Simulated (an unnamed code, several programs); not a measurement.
KRbF₂ as one 4-atom ordering (R-3m) on the rocksalt lattice, relaxed with r2SCAN in the unnamed code (plane waves, PAW): the symmetry is R-3m (No. 166, trigonal); a = 3.866 Å, c = 19.036 Å in the conventional setting, 20.53 Å³ an atom. K has 6 F at 2.69 Å; Rb has 6 F at 2.79 Å; F has 3 K at 2.69 Å and 3 Rb at 2.79 Å. The cell was then scaled with its shape and fractional coordinates held, which makes it stiffer than a relaxed compression. The cell comes from a prototype generator: it can be a known phase or a hypothetical one. Spin polarisation is off.

| V (Å³/atom) | E (meV/atom) |
| --- | --- |
| 19.297 | 8.62 |
| 20.529 | 0.00 |
| 21.145 | 1.74 |
| 21.761 | 6.64 |

Question: Pass a cubic E = c₀ + c₁u + c₂u² + c₃u³, with u = V − 20.683 Å³, through these points.

Answer: c₀ = 0.10, c₁ = +1.420, c₂ = 4.811, c₃ = -0.4670 (meV and Å³).

Question: Where is the minimum, and what bulk modulus follows?

Answer: dE/du = 0 at u = -0.145, so V₀ = 20.54 Å³. B = V₀ d²E/dV² = 20.54 × (2c₂ + 6c₃u) = 20.54 × 10.027 = 206 meV/Å³, and 1 meV/Å³ is 0.16022 GPa: 33 GPa. A third-order Birch-Murnaghan fit to all five points gives 20.54 Å³ and 33 GPa.

Question: Predict the energy and the pressure at the withheld volume, 19.913 Å³.

Answer: With u = -0.770: E ≈ 2.07 meV and P = −dE/dV ≈ +1.09 GPa. The run gives 2.05 meV and, from its stress, +1.09 GPa.

Cost: 5 of the runs behind this (r2SCAN single point; inputs of 4 atoms) took 4.2 to 4.9 s of wall time each (median 4.7 s), on 2 threads of Arm Neoverse V1. Launch command: `dft run input.yaml --threads 2 --pin off --max-ram 2764MiB --backend cpu --events-out ev --progress --plain --runs-dir out`. The hosts were shared, so the times are rough. The unnamed code was a development build.
